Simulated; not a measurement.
# LuHg (CsCl type): a single-point run

Wanted: a converged single-point run for LuHg (CsCl type), and a check of what comes out. The structure is shown as the input types it.

Program: an electronic-structure code. Level of theory: DFT PBE, scalar-relativistic, plane waves, PAW. These are calculated values, not measurements.

1 further run of the same task is left out (it didn't finish).

### Step 1. The structure to begin with

Symmetry: Pm-3m, No. 221, cubic system. The conventional cell has a = 3.655 Å, b = 3.655 Å, c = 3.655 Å, α = 90.00°, β = 90.00°, γ = 90.00°. Around Lu (site symmetry m-3m) lie 8 Hg at 3.17 Å. Around Hg (site symmetry m-3m) lie 8 Lu at 3.17 Å.

Coordinates:

```cif
data_structure
_symmetry_space_group_name_H-M 'P 1'
_symmetry_Int_Tables_number 1
_cell_length_a 3.6548
_cell_length_b 3.6548
_cell_length_c 3.6548
_cell_angle_alpha 90.000
_cell_angle_beta 90.000
_cell_angle_gamma 90.000
_cell_volume 48.82
loop_
_atom_site_label
_atom_site_type_symbol
_atom_site_fract_x
_atom_site_fract_y
_atom_site_fract_z
_atom_site_occupancy
Lu1 Lu 0.00000 0.00000 0.00000 1
Hg1 Hg 0.50000 0.50000 0.50000 1
```

### Step 2. The calculation

Contents of input.yaml:

```yaml
crystal:
  lattice:
    - [3.6548011791, 0.0, 0.0]
    - [0.0, 3.6548011791, 0.0]
    - [0.0, 0.0, 3.6548011791]
  atoms:
    - { symbol: Lu, position: [0.0, 0.0, 0.0] }
    - { symbol: Hg, position: [0.5, 0.5, 0.5] }
basis:
  ecutwfc: "80 eV"
  ecutrho_ratio: 4
kpoints:
  mp_grid: { grid: [10, 10, 10] }
hamiltonian:
  xc: pbe
scf:
  occupations: { method: gaussian, width: 0.05 }
  max_iter: 75
output:
  forces: true
  stress: true
```

On the command line:

```sh
> dft run input.yaml --threads 2 --pin off --max-ram 2662MiB --backend cpu --events-out ev --progress --plain --runs-dir out
```

What happens when this is run?

This run ends as converged, with warnings (cutoff below recommended). It gives a pressure of -585 GPa, which is large.

The suspect setting: basis.ecutwfc is 80 eV. The basis cutoff is far too low: the plane waves can't represent the orbitals near the cores. The potentials' recommended cutoff is 420 eV.

Run again and compare: set basis.ecutwfc to 420.

Time and hardware: of two timed runs behind this (inputs of 2 atoms), the shorter took 0.95 s of wall time and the longer 2.7 s, on 2 threads of Arm Neoverse V1. Among them: PBE single point, 2.7 s. The hosts were shared with other jobs. The program was a development build.
